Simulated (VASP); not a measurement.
Here is a VASP 6.6.1 calculation.

INCAR

```
SYSTEM = Al5HO8
ALGO = Fast
EDIFF = 1E-8
ENCUT = 520
GGA = PE
ISIF = 2
ISMEAR = 0
LASPH = .TRUE.
LCHARG = .FALSE.
LEFG = .TRUE.
LREAL = Auto
LWAVE = .FALSE.
NBANDS = 84
NELM = 100
PREC = Accurate
SIGMA = 0.01
```

KPOINTS

```
k-points
0
G
  4 4 2
  0 0 0
```

The input POSCAR:

```
Al5HO8
1.0
    5.6153273728      0.0000000000      0.0000000000
   -2.8076636864      4.8630161554      0.0000000000
    0.0000000000      0.0000000000      8.8241000000
Al H O
10 2 16
Direct
    0.3314962286      0.1657481143      0.1420502164
    0.6685037714      0.8342518857      0.6420502164
    0.8342518857      0.1657481143      0.1420502164
    0.1657481143      0.8342518857      0.6420502164
    0.3333333333      0.6666666667      0.3484220474
    0.6666666667      0.3333333333      0.8484220474
    0.6666666667      0.3333333333      0.4605563698
    0.3333333333      0.6666666667      0.9605563698
    0.8342518857      0.6685037714      0.1420502164
    0.1657481143      0.3314962286      0.6420502164
    0.0000000000      0.0000000000      0.9105991218
    0.0000000000      0.0000000000      0.4105991218
    0.1658135068      0.8341864932      0.2449903127
    0.8341864932      0.1658135068      0.7449903127
    0.6683729864      0.8341864932      0.2449903127
    0.3316270136      0.1658135068      0.7449903127
    0.0290731946      0.5145365973      0.5064511205
    0.9709268054      0.4854634027      0.0064511205
    0.4854634027      0.5145365973      0.5064511205
    0.5145365973      0.4854634027      0.0064511205
    0.0000000000      0.0000000000      0.5225936397
    0.0000000000      0.0000000000      0.0225936397
    0.6666666667      0.3333333333      0.2534338721
    0.3333333333      0.6666666667      0.7534338721
    0.1658135068      0.3316270136      0.2449903127
    0.8341864932      0.6683729864      0.7449903127
    0.5145365973      0.0290731946      0.0064511205
    0.4854634027      0.9709268054      0.5064511205
```

Potentials or basis: VASP PAW PBE potentials, release 64 (Al, H, O).

The run is started by

```bash
$ cat potpaw_PBE.64/Al/POTCAR potpaw_PBE.64/H/POTCAR potpaw_PBE.64/O/POTCAR > POTCAR
$ mpirun -np 1 vasp_std > vasp.out
```

(1) Predict the band gap on the k mesh.

(2) Estimate the largest force.

Answers

(1) 4.87 eV, direct.

(2) 0.058 eV/Å.

Cost: the VASP run behind this (28 atoms in its input) took 2.2 min (wall time) on one MPI rank of Intel Xeon 6975P-C (Granite Rapids). The host was shared with other jobs.
